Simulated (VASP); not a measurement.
# LaP in VASP: one cell, several levels of theory, part 2 of 2

VASP 6.6.1, plane waves, PAW. The steps go on from the part before.

## (3) r2SCAN

Input file INCAR:

```
ENCUT = 520.000000
SIGMA = 0.020000
EDIFF = 1.00e-07
ALGO = Normal
METAGGA = R2SCAN
PREC = Accurate
IBRION = -1
ISIF = 2
ISMEAR = -1
NBANDS = 15
NELM = 120
NSW = 0
LASPH = .TRUE.
LCHARG = .FALSE.
LWAVE = .FALSE.
LREAL = .FALSE.
```

Input file KPOINTS:

```
KPOINTS created by Atomic Simulation Environment
0
Gamma
8 8 8
0 0 0
```

Input file KPOINTS_OPT:

```
special points
6
Reciprocal
0.0000000000 0.0000000000 0.0000000000 1
0.5000000000 0.0000000000 0.5000000000 1
0.6250000000 0.2500000000 0.6250000000 1
0.3750000000 0.3750000000 0.7500000000 1
0.5000000000 0.5000000000 0.5000000000 1
0.5000000000 0.2500000000 0.7500000000 1
```

Input file POSCAR:

```
La P
 1.0000000000000000
    -0.0472322561750001    3.0374441269250001    3.0374441269246111
     3.0374441269250001   -0.0472322561750001    3.0374441269246111
     2.9902118708000001    2.9902118708000001    0.0000000000492222
 La  P
   1   1
Cartesian
  0.0000000000000000  0.0000000000000000  0.0000000000000000
  2.9902118707749996  2.9902118707749996  3.0374441269492212
```

The run is started by

```
$ mpirun -np 1 vasp_std
```

Standard output, without the iteration lines:

```text
POSCAR found type information on POSCAR LaP
 POSCAR found :  2 types and       2 ions
 -----------------------------------------------------------------------------
|                                                                             |
|                                                                             |
|     You enforced a specific xc type in the INCAR file but a different       |
|     I HOPE YOU KNOW WHAT YOU ARE DOING!                                     |
|                                                                             |
 -----------------------------------------------------------------------------

 LDA part: xc-table for (None), standard interpolation
 POSCAR, INCAR and KPOINTS ok, starting setup
 FFT: planning ... GRIDC
 FFT: planning ... GRID_SOFT
 FFT: planning ... GRID
 WAVECAR not read
 entering main loop
 Start KPOINTS_OPT (optional k-point list driver)
k-point batch [1-6\6]
```

OSZICAR:

```text
N       E                     dE             d eps       ncg     rms          rms(c)
DAV:   1     0.100655592574E+03    0.10066E+03   -0.59006E+03  2882   0.140E+03
DAV:   2    -0.318103021289E+02   -0.13247E+03   -0.12012E+03  3541   0.210E+02
DAV:   3    -0.459631854552E+02   -0.14153E+02   -0.13494E+02  4312   0.103E+02
DAV:   4    -0.466028632817E+02   -0.63968E+00   -0.63719E+00  5205   0.177E+01
DAV:   5    -0.466255032701E+02   -0.22640E-01   -0.22633E-01  3904   0.286E+00    0.475E+00
DAV:   6    -0.423279637321E+02    0.42975E+01   -0.15651E+00  4497   0.824E+00    0.346E+00
DAV:   7    -0.423701550683E+02   -0.42191E-01   -0.86653E-01  5039   0.542E+00    0.169E+00
DAV:   8    -0.423844680798E+02   -0.14313E-01   -0.39924E-01  4916   0.378E+00    0.843E-01
DAV:   9    -0.423713108547E+02    0.13157E-01   -0.86490E-02  4578   0.169E+00    0.251E-01
DAV:  10    -0.423707550165E+02    0.55584E-03   -0.10011E-02  5288   0.677E-01    0.170E-01
DAV:  11    -0.423716864274E+02   -0.93141E-03   -0.77396E-03  4026   0.586E-01    0.760E-02
DAV:  12    -0.423713138242E+02    0.37260E-03   -0.28272E-03  4694   0.519E-01    0.444E-02
DAV:  13    -0.423740918531E+02   -0.27780E-02   -0.24352E-02  4145   0.142E+00    0.147E-01
DAV:  14    -0.423710286336E+02    0.30632E-02   -0.22895E-02  4348   0.137E+00    0.369E-02
DAV:  15    -0.423712479198E+02   -0.21929E-03   -0.20550E-03  4216   0.217E-01    0.230E-02
DAV:  16    -0.423712489608E+02   -0.10410E-05   -0.45505E-05  4131   0.517E-02    0.130E-02
DAV:  17    -0.423712501581E+02   -0.11973E-05   -0.46557E-06  4632   0.157E-02    0.113E-02
DAV:  18    -0.423712506737E+02   -0.51558E-06   -0.22103E-06  4893   0.141E-02    0.888E-03
DAV:  19    -0.423712508183E+02   -0.14465E-06   -0.15638E-07  3746   0.364E-03    0.839E-03
DAV:  20    -0.423712511137E+02   -0.29539E-06   -0.79538E-08  1860   0.281E-03    0.786E-03
DAV:  21    -0.423712513776E+02   -0.26381E-06   -0.51199E-08  1684   0.313E-03    0.732E-03
DAV:  22    -0.423712517306E+02   -0.35301E-06   -0.80086E-08  2343   0.324E-03    0.659E-03
DAV:  23    -0.423712520315E+02   -0.30097E-06   -0.67738E-08  1775   0.401E-03    0.592E-03
DAV:  24    -0.423712525536E+02   -0.52202E-06   -0.29994E-07  4506   0.442E-03    0.481E-03
DAV:  25    -0.423712527249E+02   -0.17139E-06   -0.10143E-08  1656   0.108E-03    0.415E-03
DAV:  26    -0.423712529864E+02   -0.26145E-06   -0.34419E-08  3344   0.294E-03    0.245E-03
DAV:  27    -0.423712530604E+02   -0.74043E-07   -0.16552E-07  4371   0.384E-03
   1 F= -.42371253E+02 E0= -.42371173E+02  d E =-.160230E-03
       N       E                     dE             ncg
DAV:   1     0.257593590449E+04   -0.21238E+04      180
DAV:   2     0.178190328108E+04   -0.79403E+03      236
DAV:   3     0.170666416514E+04   -0.75239E+02      256
DAV:   4     0.170341737790E+04   -0.32468E+01      338
DAV:   5     0.170328198186E+04   -0.13540E+00      216
DAV:   6     0.170326866321E+04   -0.13319E-01      346
DAV:   7     0.170326842236E+04   -0.24085E-03      208
DAV:   8     0.170326839432E+04   -0.28041E-04      353
DAV:   9     0.170326839371E+04   -0.60771E-06      229
DAV:  10     0.170326839363E+04   -0.73960E-07      236
```

Parts of OUTCAR:

```text
k-points           NKPTS =     95   k-points in BZ     NKDIM =     95   number of bands    NBANDS=     15

   NELECT =      16.0000    total number of electrons

   dimension x,y,z NGX =    32 NGY =   32 NGZ =   32
   dimension x,y,z NGXF=    64 NGYF=   64 NGZF=   64

  energy-cutoff  :      520.00
  volume of cell :       56.03
      direct lattice vectors                 reciprocal lattice vectors
    -0.047232256  3.037444127  3.037444127    -0.162091558  0.162091558  0.164612081
     3.037444127 -0.047232256  3.037444127     0.162091558 -0.162091558  0.164612081
     2.990211871  2.990211871  0.000000000     0.167212232  0.167212232 -0.164612081

 k-points in reciprocal lattice and weights: KPOINTS created by Atomic Simulation Env
   0.00000000  0.00000000  0.00000000       0.002
   0.12500000  0.00000000 -0.00000000       0.008
   0.25000000  0.00000000 -0.00000000       0.008
   0.37500000  0.00000000 -0.00000000       0.008
   0.50000000  0.00000000 -0.00000000       0.004
   0.12500000  0.12500000  0.00000000       0.004
   0.25000000  0.12500000  0.00000000       0.008
   0.37500000  0.12500000  0.00000000       0.008
[... 87 more k-points ...]

 E-fermi :   6.3655

 k-point     1 :       0.0000    0.0000    0.0000
  band No.  band energies     occupation
      1     -26.7457      2.00000
      2      -9.8408      2.00000
      3      -9.8345      2.00000
      4      -9.8271      2.00000
      5      -3.3148      2.00000
      6       6.2317      1.99751
      7       6.2895      1.95615
      8       6.3589      1.16304
      9       8.1289      0.00000
     10       8.2476      0.00000
     11       8.4064      0.00000
     12       9.0585      0.00000
     13       9.0591      0.00000
     14       9.2644      0.00000
     15       9.8243      0.00000

 k-point     2 :       0.1250    0.0000   -0.0000
  band No.  band energies     occupation
      1     -26.7394      2.00000
      2      -9.9415      2.00000
      3      -9.8417      2.00000
      4      -9.8340      2.00000
      5      -3.1164      2.00000
      6       5.5958      2.00000
      7       5.8402      2.00000
      8       5.9475      2.00000
      9       8.2493      0.00000
     10       8.4413      0.00000
     11       8.6095      0.00000
     12       9.3480      0.00000
     13       9.3513      0.00000
     14       9.4327      0.00000
     15       9.8306      0.00000

 k-point     3 :       0.2500    0.0000   -0.0000
  band No.  band energies     occupation
      1     -26.7243      2.00000
      2     -10.1731      2.00000
      3      -9.8537      2.00000
      4      -9.8504      2.00000
      5      -2.6300      2.00000
      6       4.4564      2.00000
      7       5.1466      2.00000
      8       5.2786      2.00000
      9       8.4646      0.00000
     10       8.9149      0.00000
     11       9.0447      0.00000
     12       9.5789      0.00000
     13       9.5875      0.00000
     14       9.6408      0.00000
     15       9.8349      0.00000

 k-point     4 :       0.3750    0.0000   -0.0000
  band No.  band energies     occupation
      1     -26.7091      2.00000
      2     -10.3859      2.00000
      3      -9.8667      2.00000
      4      -9.8656      2.00000
      5      -2.1139      2.00000
      6       3.5322      2.00000
      7       4.6539      2.00000
      8       4.8010      2.00000
      9       8.8436      0.00000
     10       9.2928      0.00000
     11       9.3415      0.00000
     12       9.6459      0.00000
     13       9.6562      0.00000
     14       9.7328      0.00000
     15       9.8392      0.00000

 k-point     5 :       0.5000    0.0000   -0.0000
  band No.  band energies     occupation
      1     -26.7028      2.00000
      2     -10.4694      2.00000
      3      -9.8734      2.00000
      4      -9.8705      2.00000
      5      -1.8830      2.00000
      6       3.1693      2.00000
      7       4.4811      2.00000
      8       4.6334      2.00000
      9       9.0766      0.00000
     10       9.3909      0.00000
     11       9.4126      0.00000
     12       9.6616      0.00000
     13       9.6725      0.00000
     14       9.7561      0.00000
     15       9.8409      0.00000

[... the tables of k-points 6 to 95 left out ...]

  Total       -0.1052168     -0.1052168     -0.1153819      0.4059581      0.0000000      0.0000000
  in kB       -3.0084703     -3.0084703     -3.2991218     11.6075860      0.0000000      0.0000000
  external PRESSURE =      -3.1053541 kB  Pullay stress =       0.0000000 kB

 POSITION                                       TOTAL-FORCE (eV/Angst)
 -----------------------------------------------------------------------------------
      0.00000      0.00000      0.00000        -0.000000      0.000000     -0.000000
      2.99021      2.99021      3.03744         0.000000     -0.000000      0.000000
 -----------------------------------------------------------------------------------
    total drift:                                0.000000     -0.000000      0.000000

  FREE ENERGIE OF THE ION-ELECTRON SYSTEM (eV)
  ---------------------------------------------------
  free  energy   TOTEN  =       -42.3712530604 eV

  energy  without entropy=      -42.3710928303  energy(sigma->0) =      -42.37117295
```

Hardware: 1 MPI rank of Intel Xeon 6975P-C, shared host.

The levels at the points of KPOINTS_OPT are read from vasprun.xml.

Levels at the named points, in eV from the top of band v (v: the last filled band by count, c: the next):

```csv
point,v−1,v,c,c+1
Γ,-0.07,0.00,1.77,1.89
X,-0.33,-0.32,0.04,3.19
U,-1.22,-1.13,1.51,3.09
K,-1.24,-1.21,1.58,3.09
L,-2.00,-1.85,2.75,3.02
W,-1.18,-1.18,2.40,2.40
```

The r2SCAN gap is 0.04 eV and indirect (Γ to (0.50, 0.50, 0.00)), with 0.29 eV as the least direct one. Pressure: -0.31 GPa; the forces vanish within 0.01 eV/Å.

## (4) Summary

This closing draws on all 2 parts.

```
 level  gap (eV)  pressure (GPa)  unnamed: gap (eV)  unnamed: pressure (GPa)
   PBE     -0.18           -0.88             -0.17                   -0.75
r2SCAN      0.04           -0.31              0.04                   -0.10
```

A negative gap is an overlap of bands.

**Reading.** The gap spans -0.18 eV (PBE) to 0.04 eV (r2SCAN). Spin-orbit coupling is left out, though the cell holds La (Z = 57); in an element this heavy it can shift bands and gaps by tenths of an eV. At this one volume the pressure spans -0.9 GPa (PBE) to -0.3 GPa (r2SCAN): r2SCAN wants the largest cell and PBE the smallest. The two programs agree on the gap within 0.02 eV, far less than the spread between functionals. The two codes have different PAW datasets and cutoffs.

Wall times with 2 atoms in the input: PBE single point, 31 s; r2SCAN single point, 2.6 min. They ran on one MPI rank of Intel Xeon 6975P-C. The times give a sense of scale, and aren't a controlled comparison. The machines were shared with other jobs, which can slow a run.
